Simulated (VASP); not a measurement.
# C: MP2 energy

C, Fd-3m (no. 227), 2 atoms in the cell. HF, MP2; PAW potentials C_GW (PBE set).

## Input

INCAR.step1:
```
ISMEAR = 0
SIGMA = 0.01
EDIFF = 1E-6
PREC = Accurate
LASPH = T
LREAL = F
LCHARG = F
ENCUT = 400
GGA = PE
LWAVE = T
ALGO = Normal
```

INCAR.step2:
```
ISMEAR = 0
SIGMA = 0.01
EDIFF = 1E-7
PREC = Accurate
LASPH = T
LREAL = F
LCHARG = F
ENCUT = 400
GGA = PE
LHFCALC = T
AEXX = 1.0
ALDAC = 0.0
AGGAC = 0.0
HFRCUT = -1
PRECFOCK = Fast
LORBITALREAL = T
ALGO = All
LWAVE = T
```

INCAR.step3, as INCAR.step2 but for:
```
- EDIFF = 1E-7
- ALGO = All
+ EDIFF = 1E-8
+ ALGO = Exact
+ NELM = 1
+ NBANDS = 210
```

INCAR.step4, as INCAR.step3 but for:
```
- HFRCUT = -1
- ALGO = Exact
- NELM = 1
- NBANDS = 210
- LWAVE = T
+ ALGO = ACFDTRK
+ NOMEGA = 6
+ LMP2LT = T
+ KPAR = 4
+ NBANDS = 216
+ LWAVE = F
```

KPOINTS:
```
k-points
0
Gamma
  2 2 2
```

POSCAR:
```
C
1.0
    0.0000000000      1.7833700000      1.7833700000
    1.7833700000      0.0000000000      1.7833700000
    1.7833700000      1.7833700000      0.0000000000
C
2
Direct
    0.7500000000      0.7500000000      0.7500000000
    0.5000000000      0.5000000000      0.5000000000
```

Commands (each step's output is kept before the next begins):
```
cat potpaw_PBE.64/C_GW/POTCAR > POTCAR
cp INCAR.step1 INCAR
mpirun -np 8 vasp_std > vasp.out
cp INCAR.step2 INCAR
mpirun -np 8 vasp_std > vasp.out
cp INCAR.step3 INCAR
mpirun -np 8 vasp_std > vasp.out
cp INCAR.step4 INCAR
mpirun -np 8 vasp_std > vasp.out
```

## Result

- MP2 correlation energy (eV): -8.553
- Exchange part of the second-order energy (eV): 4.371
- Correlation energy at the largest cutoff (eV): -8.395
- Total energy in Hartree-Fock (eV): -27.519
- Total energy in MP2 (eV): -36.072

Correlation energy against the response cutoff (eV per cell); the program extrapolates from these:

| ENCUTGW (eV) | Correlation energy |
|---|---|
| 266.7 | -8.395 |
| 254 | -8.384 |
| 241.9 | -8.372 |
| 230.4 | -8.357 |
| 219.4 | -8.346 |
| 208.9 | -8.336 |
| 199 | -8.312 |
| 189.5 | -8.286 |

The starting orbitals have a gap of 14.91 eV on the mesh.

Limits: the cutoff lies under the usual one of these potentials, so the numbers hold a basis-set error; the plane-wave cutoff lies under the usual one for these potentials, so absolute numbers hold a basis-set error; the cell's absolute correlation energy isn't converged; only differences at like settings carry meaning.

VASP 6.6.1 took 61 s on 8 cores (AMD EPYC 7R43 (Zen 3)), a shared host.
